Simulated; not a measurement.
**Kick test of a cell of ScRu2**

The cell was found from a structure generator's guess, not taken from experiment.

Level of theory: DFT PBE, scalar-relativistic, plane waves, PAW. Plane waves to 420 eV, a k mesh through Γ of 18×18×6 on the computed 3-atom cell and Gaussian smearing (0.10 eV); no spin polarisation.

The cell below (3 atoms, space group P6/mmm (No. 191)) is relaxed within its symmetry.

```xyz
3
Lattice="2.7618 0.0000 0.0000 -1.3809 2.3918 0.0000 0.0000 0.0000 7.5729" Properties=species:S:1:pos:R:3 pbc="T T T"
Sc    0.0000    0.0000    3.7865
Ru    0.0000    0.0000    6.4150
Ru    0.0000    0.0000    1.1579
```

For the test a repeat of it with 6 atoms (edges 2.76, 4.78, 7.57 Å) was strained at random (σ = 1.5 % a component), the atoms were moved at random (σ = 0.10 Å), and all was relaxed again on a coarse 8×4×4 mesh (in the run’s order of axes) with 0.20 eV smearing, with no symmetry imposed.

Q: Is the structure stable against such a distortion?

A: It doesn't return. The energy falls by 607 meV/atom on that mesh, the volume changes by -5.7 %, and the end has space group C2/m (No. 12) at a loose tolerance. Relaxed again on an 18×18×8 mesh with 0.10 eV smearing, the new structure lies 612 meV/atom below the first (mesh in the axes of the run's cell; the cell below is made exact in the group named). Space group C2/m (No. 12), monoclinic, a = 4.792 Å, b = 3.018 Å, c = 6.813 Å, β = 106.8°. Around Sc lie 4 Ru at 2.70 Å, 4 Sc at 2.83 Å, 2 Sc at 3.02 Å, 2 Ru at 3.17 Å and 2 Ru at 3.39 Å; Ru is surrounded by 3 Ru at 2.64–2.65 Å, 2 Sc at 2.70 Å, 4 Ru at 2.83 Å, 2 Ru at 3.02 Å, 1 Sc at 3.17 Å and 1 Sc at 3.39 Å.

Space group C2/m (No. 12). a = 4.792 Å, b = 3.018 Å, c = 6.813 Å, α = 90.00°, β = 106.83°, γ = 90.00°
| atom | site | symmetry | x | y | z |
| --- | --- | --- | --- | --- | --- |
| Sc | 2b | 2/m | 0.0000 | 0.5000 | 0.0000 |
| Ru | 4i | m | 0.6092 | 0.5000 | 0.3431 |

Wall times, where recorded: PBE single point (6 atoms), 6.7 s; PBE cell relaxation (3 runs, 3 to 6 atoms), 27 s to 8.3 min each. They ran on one thread of Intel Xeon Platinum 8488C (Sapphire Rapids). Launch command: `dft run input.yaml --threads 1 --pin off --max-ram 2560MiB --backend cpu --events-out ev --progress --plain --runs-dir out`. This isn't a like-for-like benchmark. The hosts were shared, so the times are rough. The program was a development build.
